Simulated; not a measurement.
A free-standing Janus 1T monolayer of BaFCl at its r2SCAN geometry, run at 4 levels of theory. These are computed values for a non-magnetic cell that may be hypothetical; none is a measurement.

The LDA input:
```yaml
crystal:
  lattice:
    - [4.3938085803, 0.0, 0.0]
    - [-2.1969042902, 3.8051498499, 0.0]
    - [0.0, 0.0, 30.4771963288]
  atoms:
    - { symbol: Ba, position: [0.0, 0.0, 0.3039692774] }
    - { symbol: F, position: [0.3333333333, 0.6666666667, 0.3314069363] }
    - { symbol: Cl, position: [0.6666666667, 0.3333333333, 0.2505320474] }
  periodic: [true, true, false]
kpoints:
  mp_grid: { grid: [6, 6, 1] }
  band_path:
    path: [[0.0, 0.0, 0.0], [0.5, 0.0, 0.0], [0.3333333333, 0.3333333333, 0.0]]
    npoints: 1
hamiltonian:
  xc: lda
scf:
  occupations: { method: fixed }
  n_extra_bands: 4
output:
  forces: true
  stress: true
  eigenvalues: true
```

Main results, then, where recorded, the levels near the gap in eV from the Fermi energy (columns number the bands from 0), one row a point of the path (Γ, M, K):
```
Crystal: 3 atoms, lattice volume = 509.551 Å³
Symmetry: 6 space group operations
Space group: P3m1 (ITA 156)
```
```
Basis set: ecut = 420 eV, 10043 PW (Γ)
k-points: 7 of 36 (time reversal used)
SCF converged after 8 iterations
Free energy (F): -7623.559409 eV
Fermi energy:    -7.419584 eV
--- Forces (eV/Å), atoms counted from 1 ---
  atom   1  Ba      0.00000      0.00000    -0.13399
  atom   2  F       0.00000      0.00000    -0.23063
  atom   3  Cl      0.00000      0.00000      0.36417
--- 2D stress c σ (N/m, compression-positive) ---
       -1.730791       0.000000       0.000000
        0.000000      -1.730791       0.000000
        0.000000       0.000000       0.000000
  P = ½ c Tr σ = -1.7308 N/m
```
```tsv
band_8	band_9	band_10	band_11	band_12	band_13	band_14
-1.822	-0.311	0.000	0.000	4.941	6.341	6.827
-1.576	-0.340	-0.081	-0.079	5.819	6.543	7.591
-1.656	-0.379	-0.122	-0.065	5.953	6.693	7.427
```

The LDA gap is direct at Γ: 4.94 eV.

HSE06. Against the first input these blocks differ (the band path and keys that only write files left aside):
```yaml
hamiltonian:
  xc: hse06
```

```
Basis set: ecut = 420 eV, 10043 PW (Γ)
k-points: 7 of 36 (time reversal used)
Exchange kernel: α = 0.2500, screened, ω = 0.2079 Å⁻¹, Wigner–Seitz truncation, v(0) = 1046.8977 eV·Å³, q-mesh 6×6×1
hybrid outer 1: dexx = +6.337e-3 eV, tail = 1.11e-5 eV
hybrid outer 2: dexx = +1.717e-7 eV, tail = 3.79e-9 eV, Δε = 2.14e-3 eV, ΔF = 1.32e-3 eV/Å
hybrid SCF converged: 2 outer / 13 inner (+2 warm-up)
Free energy (F): -7849.256616 eV
Fermi energy:    -8.133987 eV
--- Forces (eV/Å), atoms counted from 1 ---
  atom   1  Ba      0.00000      0.00000    -0.08147
  atom   2  F       0.00000      0.00000      0.03558
  atom   3  Cl      0.00000      0.00000      0.04589
--- 2D stress c σ (N/m, compression-positive) ---
       -0.037195       0.000000       0.000000
        0.000000      -0.037195       0.000000
        0.000000       0.000000       0.000000
  P = ½ c Tr σ = -0.0372 N/m
```
```tsv
band_8	band_9	band_10	band_11	band_12	band_13	band_14
-2.293	-0.292	0.000	0.000	6.019	7.084	7.891
-2.054	-0.327	-0.068	-0.057	7.355	7.847	8.833
-2.095	-0.358	-0.102	-0.042	7.476	8.095	9.137
```

With HSE06 the gap is 6.02 eV and direct, at Γ. The mean stress, 0.0 N/m, is small, and the program warns that its thresholds are loose for a hybrid's stress.

HSE06+SOC. Against the first input these blocks differ (the band path and keys that only write files left aside):
```yaml
hamiltonian:
  xc: hse06
scf:
  occupations: { method: fixed }
  n_extra_bands: 8
magnetization:
  noncollinear: true
  spin_orbit: true
output:
  eigenvalues: true
```

```
Basis set: ecut = 420 eV, 10043 PW (Γ)
k-points: 7 of 36 (time reversal used)
Exchange kernel: α = 0.2500, screened, ω = 0.2079 Å⁻¹, Wigner–Seitz truncation, v(0) = 1046.8977 eV·Å³, q-mesh 6×6×1
hybrid outer 1: dexx = +6.477e-3 eV, tail = 1.10e-5 eV
hybrid outer 2: dexx = +1.532e-7 eV, tail = 4.64e-8 eV, Δε = 1.56e-3 eV
hybrid SCF converged: 2 outer / 9 inner (+5 warm-up)
Free energy (F): -7847.577132 eV
Fermi energy:    -8.077220 eV
```
```tsv
band_16	band_17	band_18	band_19	band_20	band_21	band_22	band_23	band_24	band_25	band_26	band_27	band_28	band_29
-2.350	-2.350	-0.365	-0.365	-0.100	-0.100	0.000	0.000	5.963	5.963	6.974	6.974	7.809	7.809
-2.108	-2.108	-0.391	-0.391	-0.158	-0.158	-0.072	-0.072	7.299	7.299	7.794	7.794	8.775	8.775
-2.182	-2.104	-0.430	-0.414	-0.197	-0.127	-0.114	-0.058	7.417	7.423	8.041	8.044	9.050	9.117
```

With HSE06+SOC the gap is 5.96 eV and direct, at Γ.

Q: Another run on the same cell gave
```
Basis set: ecut = 420 eV, 10043 PW (Γ)
k-points: 7 of 36 (time reversal used)
hybrid outer 1: dexx = +9.050e-3 eV, tail = 1.29e-5 eV
hybrid outer 2: dexx = +3.404e-7 eV, tail = 8.68e-9 eV, Δε = 3.21e-3 eV, ΔF = 1.87e-3 eV/Å
hybrid SCF converged: 2 outer / 13 inner (+2 warm-up)
Free energy (F): -7848.544929 eV
Fermi energy:    -8.531271 eV
--- Forces (eV/Å), atoms counted from 1 ---
  atom   1  Ba      0.00000      0.00000    -0.08053
  atom   2  F       0.00000      0.00000      0.03186
  atom   3  Cl      0.00000      0.00000      0.04871
--- 2D stress c σ (N/m, compression-positive) ---
       -0.048278       0.000000       0.000000
        0.000000      -0.048278       0.000000
        0.000000       0.000000       0.000000
  P = ½ c Tr σ = -0.0483 N/m
```
```tsv
band_8	band_9	band_10	band_11	band_12	band_13	band_14
-2.319	-0.300	0.000	0.000	6.686	7.528	8.407
-2.075	-0.335	-0.070	-0.061	8.117	8.584	9.496
-2.113	-0.367	-0.105	-0.046	8.237	8.851	9.906
```
Which level of theory gave it?

A: It is PBE0, judged by the exchange loop and the size of the gap (a near hybrid could fit too), on 6×6×1; the blocks that differ from the first input, but for the band path:
```yaml
hamiltonian:
  xc: pbe0
```
With PBE0 the gap is 6.69 eV and direct, at Γ. The mean stress, 0.0 N/m, is small, and the program warns that its thresholds are loose for a hybrid's stress.

Totals of different functionals, or with and without spin-orbit coupling, can't be compared.

Only the levels marked +SOC include spin-orbit coupling.

The meshes of the hybrids are coarse, so their gaps aren't converged to the digits shown.

Cost: 7 timed runs behind this (inputs of 3 atoms) took 2.1 s to 6.9 min of wall time each (median 23 s), on 4 threads of Intel Xeon 6975P-C (Granite Rapids). For example: LDA single point, 2.1 s; PBE band structure, 3.5 s; PBE relaxation, 13 s; r2SCAN relaxation, 23 s; PBE0 single point, 1.7 min; HSE06 single point, 1.9 min. Launch command: `dft run input.yaml --threads 4 --pin off --max-ram 5529MiB --backend cpu --events-out ev --progress --plain --runs-dir out`. The times give a sense of scale, and aren't a controlled comparison. The hosts were shared, so the times are rough. The program was a development build.
